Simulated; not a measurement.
Elements on the sites of an ideal bcc lattice, at a guessed lattice constant:

```xyz
16
Lattice="7.1400 0.0000 0.0000 0.0000 7.1400 0.0000 0.0000 0.0000 7.1400" Properties=species:S:1:pos:R:3 pbc="T T T"
In    0.0000    0.0000    0.0000
In    3.5700    0.0000    0.0000
In    0.0000    3.5700    0.0000
In    5.3550    1.7850    1.7850
In    3.5700    3.5700    3.5700
In    5.3550    5.3550    1.7850
In    1.7850    5.3550    5.3550
In    5.3550    5.3550    5.3550
Au    0.0000    0.0000    3.5700
Au    1.7850    1.7850    1.7850
Au    3.5700    3.5700    0.0000
Au    3.5700    0.0000    3.5700
Au    0.0000    3.5700    3.5700
Au    1.7850    5.3550    1.7850
Au    1.7850    1.7850    5.3550
Au    5.3550    1.7850    5.3550
```

Cell and atoms were relaxed without symmetry on coarser meshes and computed once more. Method: DFT PBE, scalar-relativistic, plane waves, PAW.

Settings: cutoff 420 eV, Γ-centred mesh 5×5×5 on the computed 16-atom cell, Gaussian smearing of 0.10 eV; no spin polarisation.

The relaxation ran on 2×2×2 (shifted) and then 3×3×3 k points with a smearing of 0.1 eV, from sites shaken by 0.02 Å.

What does the relaxation give?

A volume of 22.55 Å³/atom and no gap on the mesh. It lies 0.14 eV/atom below the elements' standard states (static lattices, no corrections for gases). The atoms leave their sites by 1.11 Å (root mean square) and 1.62 Å at most, and the cell stretches by up to 20.1 % at fixed volume, so the lattice hasn't survived.

```
In Au
1.0
     7.11148    0.11869   -1.10384
     0.07583    7.27748    0.89370
    -1.04012    0.86050    7.24205
In Au
8 8
Direct
  0.94447 0.92358 0.95933
  0.51640 0.11789 0.12304
  0.12476 0.53426 0.00787
  0.89476 0.28591 0.41128
  0.37987 0.38400 0.49297
  0.63633 0.64493 0.17830
  0.28794 0.90311 0.66174
  0.70634 0.69417 0.62929
  0.87301 0.91839 0.32103
  0.17275 0.16000 0.23744
  0.46032 0.49835 0.86646
  0.63510 0.07128 0.59086
  0.07483 0.58704 0.57562
  0.31747 0.77170 0.29389
  0.17159 0.19530 0.80123
  0.80210 0.31556 0.85128
```

The final mesh leaves forces up to 0.07 eV/Å and stresses up to 0.4 GPa: the relaxation ran on a coarser mesh, so the cell's shape, its bonds and its energy belong partly to that mesh.

Spin-orbit coupling is left out, which matters for the bands of heavy elements.

Cost: 2 runs of about 15 core-minutes in all (earlier runs that led there not counted), on Intel Xeon 6975P-C (Granite Rapids) (shared hosts).